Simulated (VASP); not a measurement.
# GaAs, self-consistent run: which settings are enough?

GaAs, F-43m (no. 216), 2 atoms in the cell. PBE0; PAW potentials As, Ga_d (PBE set). VASP 6.6.1.

Wanted: energy within 2 meV/atom; gap on the mesh within 0.03 eV.

POSCAR:
```
GaAs
1.0
    0.0000000000      2.8268500000      2.8268500000
    2.8268500000      0.0000000000      2.8268500000
    2.8268500000      2.8268500000      0.0000000000
As Ga
1 1
Direct
    0.7500000000      0.7500000000      0.7500000000
    0.0000000000      0.0000000000      0.0000000000
```

## How exact exchange is summed

| How exact exchange is summed | Energy less reference (meV/atom) | Gap on the mesh (eV) | Time (s) |
|---|---|---|---|
| default | 0.0 | 2.182 | 64 |
| NKREDX = 2 | -8.1 | 2.214 | 37 |
| NKREDY = 2 | -28.1 | 2.215 | 50 |
| NKREDZ = 2 | -70.7 | 2.216 | 53 |
| EVENONLY = T | -19.5 | 2.225 | 34 |
| ODDONLY = T | 2525.1 | 1.583 | 37 |
| LMAXFOCK = 2 | 39.5 | 2.181 | 46 |
| LMAXFOCK = 6 | 0.0 | 2.182 | 64 |
| HFALPHA = 0.5 | 0.0 | 2.182 | 64 |
| HFALPHA = 3.0 | 0.0 | 2.182 | 63 |
| HFRCUT = -1 | 20.9 | 2.145 | 62 |

Chosen: default; no other choice that stays within half of the tolerance saves 30 % of the time.

## The input

INCAR.step1:
```
SYSTEM = GaAs
ALGO = Normal
EDIFF = 1E-5
ENCUT = 450
GGA = PE
ISIF = 2
ISMEAR = 0
LASPH = .True.
LCHARG = .False.
LREAL = .False.
LWAVE = .True.
NELM = 100
PREC = Accurate
SIGMA = 0.02
```

INCAR.step2, as INCAR.step1 but for:
```
- EDIFF = 1E-5
- LWAVE = .True.
+ AEXX = 0.25
+ EDIFF = 1E-7
+ ISTART = 1
+ LHFCALC = .True.
+ LWAVE = .False.
+ PRECFOCK = Fast
```

KPOINTS:
```
k-points
0
Gamma
  4 4 4
```

Commands (each step's output is kept before the next begins):
```
cat potpaw_PBE.64/As/POTCAR potpaw_PBE.64/Ga_d/POTCAR > POTCAR
cp INCAR.step1 INCAR
mpirun -np 1 vasp_std > vasp.out
cp INCAR.step2 INCAR
mpirun -np 1 vasp_std > vasp.out
```

The chosen input took VASP 6.6.1 64 s on 1 core (Intel Xeon 6975P-C (Granite Rapids)), a shared host.

## An input that fails: NKRED = 2 on an odd mesh

VASP's message: internal error in FOCK_FCC: number of k-points incorrect 1 27 2 2 2 If you are not a developer, you should not encounter this problem. Please submit a bug report.

k mesh: 4 × 4 × 4 becomes 3 × 3 × 3.

Changes against the starting input:
```
(all steps)
+ NKRED = 2
(KPOINTS)
-k-points
+Automatic mesh
-  4 4 4
+  3 3 3
+  0 0 0
```
